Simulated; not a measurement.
## CaFe₂P₂ (ThCr2Si2-type structure)

The computed numbers are results of r²SCAN, scalar-relativistic (collinear spin) in a plane-wave PAW code at 500 eV, Γ-centred 10×10×10 mesh, 0.05 eV Gaussian smearing. The datasets are the program's generated set soft_2.

```xyz
5
Lattice="-1.8988 1.8988 4.9712 1.8988 -1.8988 4.9712 1.8988 1.8988 -4.9712" Properties=species:S:1:pos:R:3 pbc="T T T"
Ca    0.0000    0.0000    0.0000
Fe    0.0000    1.8988    2.4856
Fe    1.8988    0.0000    2.4856
P     0.0000    0.0000    3.5496
P     0.0000    0.0000    6.3929
```

The start was a prototype's sites filled with these elements; the Crystallography Open Database holds the compound in this structure.

The geometry is fixed. Moments are started on Fe in several ways. Signs follow the order of those atoms.

The starts:
- parallel, continued from the relaxation
- no spin polarisation
- antiferromagnetic in the cell, signs +-
- small parallel moments

Q: Which start ends lowest, and how far above it lies the solution without spin polarisation?

A: Lowest: antiferromagnetic in the cell, signs +-, though «parallel, continued from the relaxation» and «small parallel moments» and «no spin polarisation» lie within 0.6 meV/atom, too near to part. Without spin polarisation the energy is 0.6 meV/atom higher.

| start | largest typed moment (μB) | ΔE (meV/atom) | gap on the mesh (eV) | P (GPa) | final spin moments (μB) |
| --- | --- | --- | --- | --- | --- |
| parallel, continued from the relaxation | 0.05 | 0.0 | metal | 0.0 | none |
| no spin polarisation | 0.00 | 0.0 | metal | 0.0 | none |
| antiferromagnetic in the cell, signs +- | 2.50 | -0.6 | metal | 1.1 | Fe 0.60, -0.60 |
| small parallel moments | 0.50 | 0.0 | metal | 0.0 | none |

The moments vanished in: parallel, continued from the relaxation; small parallel moments.

The cell was relaxed in the state without moments. No parallel start was as large as the antiparallel ones, so a parallel magnetic state may have been missed.

One antiparallel order alone stands against the parallel one, so the ranking is far from complete.

The atoms aren't at rest in: antiferromagnetic in the cell, signs +- (forces up to 0.14 eV/Å), so relaxing would lower that row.

r²SCAN tends to overstate moments and magnetic energies in metals.

Without spin polarisation the pressure is 1.1 GPa lower than in the lowest state, so the magnetic solution wants the larger cell.

Only orders that fit these small cells were tried, so the real crystal's order may be another.

Wall times with 5 atoms in the input, where recorded: r2SCAN single point (4 runs), 3.1 to 48 s each; r2SCAN fixed-volume relaxation, 34 s. They ran on 4 threads of AMD EPYC 9R45 (Zen 5). Launch command: `dft run input.yaml --threads 4 --pin off --max-ram 7168MiB --backend cpu --events-out ev --progress --plain --runs-dir out`. This isn't a like-for-like benchmark. The hosts were shared, so the times are rough. The program was a development build.
